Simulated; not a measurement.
Theory: DFT PBE, scalar-relativistic, plane waves, PAW. Settings: cutoff 420 eV, Γ-centred meshes spaced at most about 0.3 Å⁻¹, and about 0.25 Å⁻¹ or finer for metals (2π included), Gaussian smearing. Spin is collinear in cells that carry moments; the others ran without spin or lost their moments.

All energies are static (0 K, no zero-point motion).

Compare these two cells of CaTi₂N₂, each relaxed at this level.

A. (parallel moments up to 0.4 μB)

```cif
data_structure
_symmetry_space_group_name_H-M 'P-3m1'
_symmetry_Int_Tables_number 164
_cell_length_a 3.4202
_cell_length_b 3.4202
_cell_length_c 6.5909
_cell_angle_alpha 90.000
_cell_angle_beta 90.000
_cell_angle_gamma 120.000
_cell_volume 66.77
loop_
_atom_site_label
_atom_site_type_symbol
_atom_site_symmetry_multiplicity
_atom_site_Wyckoff_symbol
_atom_site_fract_x
_atom_site_fract_y
_atom_site_fract_z
_atom_site_occupancy
Ca1 Ca 1 a 0.00000 0.00000 0.00000 1
Ti1 Ti 2 d 0.33333 0.66667 0.63480 1
N1 N 2 d 0.66667 0.33333 0.72400 1
```

B. (no moments)

```cif
data_structure
_symmetry_space_group_name_H-M 'P3m1'
_symmetry_Int_Tables_number 156
_cell_length_a 3.1116
_cell_length_b 3.1116
_cell_length_c 7.9593
_cell_angle_alpha 90.000
_cell_angle_beta 90.000
_cell_angle_gamma 120.000
_cell_volume 66.74
loop_
_atom_site_label
_atom_site_type_symbol
_atom_site_symmetry_multiplicity
_atom_site_Wyckoff_symbol
_atom_site_fract_x
_atom_site_fract_y
_atom_site_fract_z
_atom_site_occupancy
Ca1 Ca 1 b 0.33333 0.66667 0.63533 1
Ti1 Ti 1 a 0.00000 0.00000 0.01798 1
Ti2 Ti 1 c 0.66667 0.33333 0.30532 1
N1 N 1 b 0.33333 0.66667 0.14998 1
N2 N 1 a 0.00000 0.00000 0.45140 1
```

**Question.** Which is lower in energy, and by how much?

**Answer.** B is lower, by 223 meV/atom. A has space group P-3m1 (No. 164), 13.4 Å³/atom and no gap on its mesh; B has space group P3m1 (No. 156), 13.3 Å³/atom and no gap. Counting N atoms around Ca and Ti (those within 1.25 times the shortest such distance or 1.15 times the sum of covalent radii, 1.27 where that leaves under three; a plus sign parts nearer from farther groups; a slash parts the counts of unlike sites), A has Ca 6, Ti 3+1 and B has Ca 3, Ti 3/6. Their magnetic states differ too. In A, around Ca lie 6 N at 2.68 Å and 6 Ti at 3.11 Å; Ti has 3 N at 2.06 Å, 1 N at 2.36 Å, 3 Ti at 2.66 Å and 3 Ca at 3.11 Å; N has 3 Ti at 2.06 Å, 1 Ti at 2.36 Å and 3 Ca at 2.68 Å. In B, Ca is surrounded by 3 N at 2.32 Å, 6 Ca at 3.11 Å, 3 Ti at 3.18 Å and 3 Ti at 3.54 Å; around Ti on its first site lie 3 N at 2.08 Å, 3 Ti at 2.91 Å, 6 Ti at 3.11 Å, 1 N at 3.45 Å and 3 Ca at 3.54 Å; N on its first site has 6 Ti at 2.08–2.18 Å; 2 more sites not described. Both come from invented guesses. The lowest form computed isn't among them: it has space group I4/mmm (No. 139), 13.2 Å³/atom and lies 25 meV/atom below the best shown.

The magnetic state reached may not be the lowest. Cells relaxed within their symmetry can be saddle points. Some candidate types were left out of the draw beforehand, so a known form may be missing.
